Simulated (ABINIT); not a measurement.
Input of an ABINIT 10.8.3 (patched build) run:

run.abi

```
# Pseudopotentials
pp_dirpath "./"
pseudos "Ti.upf, Te.upf"

# Structure
acell 4.6818939488 4.6818939488 4.6818939488 Angstrom
rprim
     0.0000000000     0.7071067812     0.7071067812
     0.7071067812     0.0000000000     0.7071067812
     0.7071067812     0.7071067812     0.0000000000
ntypat 2
znucl 22 52
natom 2
typat 1 2
xred
     0.0000000000     0.0000000000     0.0000000000
     0.2500000000     0.2500000000     0.2500000000

# Plane-wave basis
ecut 35.0

# k points
kptopt 1
ngkpt 5 5 5
nshiftk 1
shiftk 0.0 0.0 0.0

# Exchange and correlation
ixc 11

# Bands and occupations
nband 18
occopt 3
tsmear 0.05 eV

# SCF cycle
nstep 100
tolvrs 1.0e-10

# Output
iomode 3
prtwf 0
prtden 0
prteig 0
prtebands 0
enunit 1
```

Potentials or basis: PseudoDojo NC SR PBE v0.4.1 standard.

The run is started by

```sh
$ mpirun --bind-to none -np 4 abinit run.abi > log 2>&1
```

Task: Estimate the band gap on the k mesh.

Result: None (metal or under the smearing width).

 The run has no spin-orbit coupling, so splittings on Te are missing.

The PBE single point behind this (2 atoms in its input) took 13 s (wall time) on 4 MPI ranks of Arm Neoverse V2. The host was shared with other jobs.
